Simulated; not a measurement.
Runs of the program on YCu. Symmetry: Fm-3m, No. 225, cubic system. The conventional cell has a = 5.756 Å, b = 5.756 Å, c = 5.756 Å, α = 90.00°, β = 90.00°, γ = 90.00°. Around Y (site symmetry m-3m) lie 6 Cu at 2.88 Å. Cu (site symmetry m-3m) is surrounded by 6 Y at 2.88 Å. The cell was built by a generator and needn't be a form met in nature.

```tsv
level	cutoff (eV)	gap on the mesh (eV)	pressure (GPa)
revPBE	420	none	1.5
r2SCAN	500	none	(b)
LDA	420	none	-5.2
RPBE	420	none	(a)
BLYP	420	none	2.4
```

Alike in all rows: task band structure; potentials or basis built-in PAW; no spin polarisation; cell as given; k mesh 8 × 8 × 8; smearing fermi-dirac 0.05 eV.

Problem. Estimate the missing entries.

Solution. (a) 2.1; (b) -0.8.

Caveats: the PAW data sets come from PBE, with cores solved anew for the run's functional, which leaves a small shift of forces and pressure.

A k mesh can miss the band edges, and the runs leave out spin-orbit coupling on Y.

A gap of «none» marks a metal or a gap under the smearing width.

Runs at the PBE level aren't shown here.

Time and hardware: 5 timed runs behind this (inputs of 2 atoms) needed 1.9 to 4.3 s of wall time each (median 2.5 s), on 2 threads of Arm Neoverse V2. The hosts were shared with other jobs. The program was a development build.
